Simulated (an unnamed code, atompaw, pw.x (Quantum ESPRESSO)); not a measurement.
titanium: does the PAW (atompaw) potential hold in the solid?

atompaw 4.2.0.5 input, output lines left out:

```
Ti 22
GGA-PBESOL scalarrelativistic loggrid 1500 logderivrange -5 5 251
4 4 3 0 0 0
4 1 0
3 2 2
0 0 0
c
c
c
v
c
v
v
v
3
2.90 2.10 1.72 1.80
y
4.5
n
n
y
4.9
n
y
0.05
n
bloechl sinc
4 0 troulliermartins
```

Crystal test: bcc Ti in pw.x 7.5, no spin, 14³ k-points, Fermi–Dirac smearing 0.01 Ry, cutoffs 75/750 Ry. The reference is all-electron LAPW (unnamed code) with the same functional, mesh and smearing; V0 and B0 come from Birch–Murnaghan fits to the pressures at five volumes. Errors are pseudo minus all-electron; Δ is the rms difference of the E(V) curves that follow from these fits, minima aligned, over ±6 % about the mean V0. Mesh and smearing are coarse, so the numbers serve the comparison and aren't converged zero-temperature values; the lattice is a test structure that the element need not adopt.

All-electron: a0 = 3.218 Å (V0 = 16.66 Å³/atom), B0 = 110.7 GPa.

Task: How far does the potential miss the all-electron equation of state?

Result: mean pressure error (GPa): -4.73; a0 (Å): 3.170; a0 error (%): -1.49; B0 error (%): +1.7; Δ (meV/atom): 17.9. The largest radius (2.90 bohr) exceeds half the bond length (2.63 bohr), so the spheres overlap, which is one possible source of error among others. This is a poor potential for the solid. The logarithmic derivative shows an extra or strongly shifted pseudo pole above the reference energy (s near 0.37 Ry).

| V (Å³/atom) | P all-electron (GPa) | P pseudo (GPa) |
| --- | --- | --- |
| 15.812 | 6.28 | 0.80 |
| 16.228 | 3.02 | -2.05 |
| 16.644 | 0.09 | -4.64 |
| 17.060 | -2.55 | -6.89 |
| 17.476 | -4.91 | -8.94 |

Task: At the middle volume, how do free energy and pressure move when the wave cutoff is lowered (ecutrho held at 750 Ry)?

Result:

| cutoff (Ry) | shift of F (meV/atom) | shift of P (GPa) |
| --- | --- | --- |
| 34 | +219.6 | -13.20 |
| 45 | +25.2 | -0.24 |
| 60 | +10.2 | -0.26 |

The run at the middle volume (104 k-points, 9 iterations) took about 48 s on one core of a shared host (Intel(R) Xeon(R) Platinum 8124M CPU @ 3.00GHz, 72 threads, 138 GiB, load 20).
